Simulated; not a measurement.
Below is a relaxed structure of Cd2Hg3Se5. The cell was found from a structure generator's guess, not taken from experiment.

Computed with DFT PBE, scalar-relativistic, plane waves, PAW. Cutoff 420 eV, Γ-centred mesh, Gaussian smearing, no spin polarisation.

```
Cd Hg Se
1.0
    -2.20528    2.20528   15.57265
     2.20528   -2.20528   15.57265
     2.20528    2.20528  -15.57265
Cd Hg Se
2 3 5
Direct
  0.70070 0.70070 0.00000
  0.29930 0.29930 0.00000
  0.89905 0.89905 0.00000
  0.50000 0.50000 0.00000
  0.10095 0.10095 0.00000
  0.55047 0.05047 0.50000
  0.15149 0.65149 0.50000
  0.75000 0.25000 0.50000
  0.34851 0.84851 0.50000
  0.94953 0.44953 0.50000
```

Energies over the elements count from the elements' standard structures at the same level, with no fitted energy shifts. The references include crystalline Hg.

(1) Find its symmetry and describe it.

(2) How far does it lie from the elements in energy?

(3) Is it a metal?

Results:

(1) I-4m2 (No. 119), with Cd and Hg ordered on zinc blende sites. Conventional cell: a = 4.411 Å, c = 31.145 Å. Cd is surrounded by 4 Se at 2.69 Å; Hg on a site of symmetry 2mm has 4 Se at 2.71 Å; Hg on a site of symmetry -4m2 has 4 Se at 2.71 Å; Se on a site of symmetry 2mm has 4 Hg at 2.71 Å; 2 more sites not described.

(2) −0.38 eV/atom. Whether it is stable depends on the other phases of the system, which aren't compared here.

(3) There is no gap on the 12×12×12 mesh, but valence and conduction bands meet within 0.015 eV, so at this level it has a zero gap rather than a metal's Fermi surface.

The last run used a 12×12×12 mesh for its 10-atom cell and Gaussian smearing of 0.10 eV. These runs have no spin–orbit coupling, which can matter for Hg. The reference form of Se is held partly by dispersion forces, which this level lacks. A structure relaxed within its symmetry needn't be a true minimum.

Wall time of the runs with 10 atoms in the input, where recorded: PBE single point, 40 s; PBE cell relaxation (2 runs), 3.8 to 26 min each. They ran on 4 threads of AMD EPYC (Zen 3). Launch command: `dft run input.yaml --threads 4 --pin off --max-ram 8192MiB --backend cpu --events-out ev --progress --plain --runs-dir out`. The times give a sense of scale, and aren't a controlled comparison. The hosts were shared with other jobs. The program was a development build.
